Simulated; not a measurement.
Input and command of a calculation (plane waves; scalar-relativistic PAW potentials unless the input names others):

```yaml
crystal:
  lattice:
    - [5.929602, 3.638935, -3.468839]
    - [3.028705, 5.465501, 1.799896]
    - [4.785913, -2.42143, 2.431081]
  atoms:
    - { symbol: O, position: [0.5200389432, 0.3393253244, 0.5254561498] }
    - { symbol: O, position: [0.7670450201, 0.5865885731, 0.6649653959] }
    - { symbol: O, position: [0.8639897683, 0.3463414742, 0.1915972556] }
    - { symbol: O, position: [0.2950579928, 0.7158393267, 0.124350484] }
    - { symbol: O, position: [0.6675374557, 0.9438895016, 0.1017110048] }
    - { symbol: O, position: [0.0631183003, 0.0492409282, 0.6273977971] }
    - { symbol: O, position: [0.3833101458, 0.06881424, 0.8740688752] }
    - { symbol: O, position: [0.6416930593, 0.3306079986, 0.8900443555] }
    - { symbol: O, position: [0.9110874742, 0.9149959327, 0.4221279233] }
    - { symbol: O, position: [0.2555549873, 0.3703964923, 0.3183871773] }
    - { symbol: O, position: [0.4698689888, 0.738402401, 0.4105181036] }
    - { symbol: O, position: [0.1628001692, 0.5997946217, 0.8159764999] }
    - { symbol: Sc, position: [0.5934920406, 0.6864853978, 0.0238531962] }
    - { symbol: "Y", position: [0.5652309836, 0.9741441143, 0.491755876] }
    - { symbol: "Y", position: [0.9521917021, 0.979922847, 0.0220565163] }
    - { symbol: Ta, position: [0.7789694731, 0.3319303329, 0.5189421962] }
    - { symbol: Ta, position: [0.390811444, 0.3153598392, 0.0016501947] }
    - { symbol: Ta, position: [0.2293924437, 0.6971573204, 0.4731372518] }
basis:
  ecutwfc: 500
kpoints:
  mp_grid: { grid: [4, 5, 4] }
hamiltonian:
  xc: r2scan
scf:
  occupations: { method: fixed }
  max_iter: 60
output:
  forces: true
  eigenvalues: true
  stress: true
```

```bash
dft run input.yaml --threads 4 --pin off --max-ram 9216MiB --backend cpu --events-out ev --progress --plain --runs-dir out
```

Abridged log:
```
Pseudopotentials: kind: paw
Pseudopotential: O, paw, valence charge 6, recommended cutoff 500 eV (meta_gga)
Pseudopotential: Sc, paw, valence charge 11, recommended cutoff 500 eV (meta_gga)
Pseudopotential: Y, paw, valence charge 11, recommended cutoff 500 eV (meta_gga)
Pseudopotential: Ta, paw, valence charge 13, recommended cutoff 500 eV (meta_gga)
Functional definition: r2SCAN
Crystal: 18 atoms, lattice volume = 225.359 Å³
Basis set: ecut = 500 eV, 5741 PW (Γ), exchange–correlation on 240×192×180 points (64 copies of the dense FFT grid, shifted against one another)
Bands: 90, of which v1, the nominal top of the filled ones, is band 72 counted from 1 (71 counted from 0)
Symmetry: 1 space group operations
Space group: P1 (ITA 1), of the structure as read, at distance tolerance 6.1e-5 Å
k-points: 42 of 80 (time reversal used)
Initial density: superposition of atomic densities (neutral atoms: chi_scale 0, normalization atom), corrected by the library's trained network
Initial wavefunctions: pseudopotential atomic-orbital guess
Functional: x = r2scan, c = r2scan; τ floored in thin density (d = 2e-4 eV/Å³)
SCF iter   1: F=—  HF=-46545.652995 eV  |F-HF|=—  |Δ(HF+E_count)|=         —  Δρ=1.23e-2  dr2=3.91e-1  dr2_τ=1.09e0  ethr=1.77e-3  ⟨swp⟩=5.0  Hψ=13034  notcnv=0  defer=666
SCF iter   2: F=—  HF=-46546.023284 eV  |F-HF|=—  |Δ(HF+E_count)|=   3.70e-1  Δρ=5.93e-3  dr2=3.48e-2  dr2_τ=1.70e-2  ethr=2.71e-4  ⟨swp⟩=2.0  Hψ=6482  notcnv=0  defer=650
SCF iter   3: F=—  HF=-46546.024565 eV  |F-HF|=—  |Δ(HF+E_count)|=   1.28e-3  Δρ=2.60e-3  dr2=9.86e-3  dr2_τ=1.02e-3  ethr=2.42e-5  ⟨swp⟩=2.0  Hψ=5848  notcnv=0  defer=378
automatic band count: iteration 3 solves 83 bands in place of 90: the levels show a gap, and the empty bands left out lie too high to hold charge; the band table lists the bands solved (type scf.n_extra_bands for more)
SCF iter   4: F=—  HF=-46546.024549 eV  |F-HF|=—  |Δ(HF+E_count)|=   1.64e-5  Δρ=6.94e-4  dr2=8.39e-4  dr2_τ=1.81e-4  ethr=6.84e-6  ⟨swp⟩=2.0  Hψ=5621  notcnv=0  defer=378
SCF iter   5: F=—  HF=-46546.024518 eV  |F-HF|=—  |Δ(HF+E_count)|=   3.03e-5  Δρ=2.28e-4  dr2=1.14e-4  dr2_τ=1.77e-5  ethr=5.83e-7  ⟨swp⟩=2.0  Hψ=5335  notcnv=0  defer=378
SCF iter   6: F=—  HF=-46546.024532 eV  |F-HF|=—  |Δ(HF+E_count)|=   1.36e-5  Δρ=7.89e-5  dr2=1.69e-5  dr2_τ=1.42e-6  ethr=7.90e-8  ⟨swp⟩=2.0  Hψ=5157  notcnv=0  defer=158
SCF iter   7: F=—  HF=-46546.024368 eV  |F-HF|=—  |Δ(HF+E_count)|=   1.64e-4  Δρ=3.36e-5  dr2=2.41e-6  dr2_τ=2.85e-7  ethr=1.17e-8  ⟨swp⟩=2.0  Hψ=5544  notcnv=0  defer=118
SCF iter   8: F=—  HF=-46546.024368 eV  |F-HF|=—  |Δ(HF+E_count)|=   8.49e-8  Δρ=1.52e-5  dr2=4.99e-7  dr2_τ=5.98e-8  ethr=1.67e-9  ⟨swp⟩=2.0  Hψ=5386  notcnv=0  defer=118
SCF iter   9: F=-46546.024368 eV  HF=-46546.024368 eV  |F-HF|=1.38e-9  |Δ(HF+E_count)|=   7.08e-8  Δρ=3.55e-6  dr2=3.10e-8  dr2_τ=3.87e-9  ethr=6.94e-11  ⟨swp⟩=13.1  Hψ=17397  notcnv=0
SCF 1 converged in 9 iterations: F = -46546.024368 eV  dr2 = 3.10e-8
SCF converged after 9 iterations
Free energy (F): -46546.024368 eV
Harris-Foulkes:  -46546.024368 eV  (|F-HF|=1.38e-9)
Internal energy: -46546.024368 eV  (E = F + TS)
E sigma→0 (E₀):  -46546.024368 eV
Fermi energy:    8.572419 eV
--- Forces (eV/Å), atoms counted from 1 ---
  atom   1  O      0.00319662     0.00069108    -0.00258096
  atom   2  O      0.00994158     0.00218088     0.00397029
  atom   3  O     -0.00080890     0.00286256    -0.00407402
  atom   4  O      0.00573216     0.00197368     0.00173220
  atom   5  O     -0.00244340    -0.00371571    -0.00886098
  atom   6  O     -0.00083568     0.00262612     0.00788354
  atom   7  O      0.00056016    -0.00629549    -0.00335071
  atom   8  O     -0.00096931    -0.00637431     0.00606116
  atom   9  O     -0.00498373     0.00269785     0.00246973
  atom  10  O     -0.00577054     0.00381129    -0.00102914
  atom  11  O     -0.00198668     0.00260931    -0.00803669
  atom  12  O     -0.00477667    -0.00174665     0.00908628
  atom  13  Sc    -0.00508838     0.00465545     0.00969857
  atom  14  Y      0.00257125     0.00392856     0.01075425
  atom  15  Y      0.00541626     0.00520947    -0.00789305
  atom  16  Ta    -0.00440377    -0.01068909     0.00074433
  atom  17  Ta     0.00581398     0.00445648    -0.00007958
  atom  18  Ta    -0.00111187    -0.00889132    -0.01651990
--- Stress (GPa, compression-positive) ---
        0.040949      -0.005311       0.000038
       -0.005306       0.014104      -0.009436
        0.000040      -0.009438       0.008632
  P = ⅓ Tr σ = 0.0212 GPa (0.212 kbar)
```

One setting here is unusual or wrong in general: fixed occupations typed without regard to the gap (scf.occupations: {"method": "gaussian", "width": 0.02} → {"method": "fixed"}). For this cell it did little harm to the result: the run converged in 9 SCF iterations (reference: 9) with an energy at zero smearing within 0.01 meV/atom of the reference's, pressure 0.02 GPa, largest force 0.019 eV/Å, gap on the mesh 4.18 eV. A reference run from the same start on usual settings converged with pressure 0.02 GPa, largest force 0.019 eV/Å, gap on the mesh 4.18 eV.

The run took 41 s on 4 threads of Intel(R) Xeon(R) Platinum 8259CL CPU @ 2.50GHz (Skylake/Cascade Lake) (shared host), peak memory 1.7 GiB.